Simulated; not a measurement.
The cell of Al3Si2F is invented: species swapped into a database cell of Nd2Al3Ga (Pmm2, No. 25), with Si on the Nd sites and F on the Ga sites. The dimensions are guesses.

Space group Pmm2 (No. 25). a = 3.462 Å, b = 4.056 Å, c = 7.049 Å, α = 90.00°, β = 90.00°, γ = 90.00°
```
atom  site  symmetry       x       y       z
  Al    1c       mm2  0.5000  0.0000  0.8328
  Al    1c       mm2  0.5000  0.0000  0.1679
  Al    1d       mm2  0.5000  0.5000  0.6644
  Si    1b       mm2  0.0000  0.5000  0.0021
  Si    1a       mm2  0.0000  0.0000  0.4980
   F    1d       mm2  0.5000  0.5000  0.3348
```

All numbers below come from an electronic-structure code, DFT PBE, scalar-relativistic, plane waves, PAW. Cutoff 420 eV, Gaussian smearing, Γ-centred meshes. Cell and atoms relax first on a coarse mesh, the cell is then made exact in the group found at 0.06 to 0.08 Å, and last on a converged mesh; the steps can't lower the symmetry of their start. No spin polarisation.

A guess keeps its type if space group and coordination stay and the shape of the cell changes little (axis ratios within about 15 %, angles within 6°); the volume may change.

Question: Does it keep its structure type, or change into something else?

Answer: It doesn't keep its type. The symmetry stays Pmm2 (No. 25). The volume per atom grows by 2.4 %, from 16.5 to 16.9 Å³. The shortest distance goes from 2.32 Å (Al–F) to 1.92 Å (Al–F). Counting neighbours within 15 % of an atom's shortest distance, the start has Al 3, F 3, Si 12 and the end Al 2/7/8, F 2, Si 8. In detail, at the end Al on its first site is surrounded by 4 Si at 2.63 Å, 1 Al at 2.64 Å, 2 Al at 2.84 Å and 2 F at 3.25 Å; Si on its first site is surrounded by 6 Al at 2.63–2.64 Å and 2 Si at 2.84 Å; around F lie 2 Al at 1.92 Å, 2 F at 2.84 Å, 7 Al at 3.25–3.43 Å and 4 Si at 3.28 Å; 3 more sites not described.

```
Al Si F
1.0
     2.83925    0.00000    0.00000
     0.00000    3.83809    0.00000
     0.00000    0.00000    9.30240
Al Si F
3 2 1
Direct
  0.50000 0.00000 0.98083
  0.50000 0.00000 0.26412
  0.50000 0.50000 0.62372
  0.00000 0.50000 0.86341
  0.00000 0.00000 0.50469
  0.50000 0.50000 0.26322
```

The last run used a 12×8×4 mesh (in the run's order of axes) for its 6-atom cell and Gaussian smearing of 0.10 eV. A later test with randomly moved atoms led to a structure 37 meV/atom lower, so this end is a saddle point or a shallow minimum. Another cell of the same search, in C2/c, lies 42 meV/atom lower, so this cell isn't the stable form at this level.

In counts of neighbours, a slash parts the counts of unlike sites.

Wall-clock times, where recorded: PBE single point (2 runs, 6 atoms), 6.2 to 7.6 s each; PBE cell relaxation (4 runs, 6 to 12 atoms), 8.8 s to 2.3 min each. They ran on one thread of AMD EPYC 9R45 (Zen 5). Launch command: `dft run input.yaml --threads 1 --pin off --max-ram 2560MiB --backend cpu --events-out ev --progress --plain --runs-dir out`. This isn't a like-for-like benchmark. The hosts were shared, so the times are rough. The program was a development build.
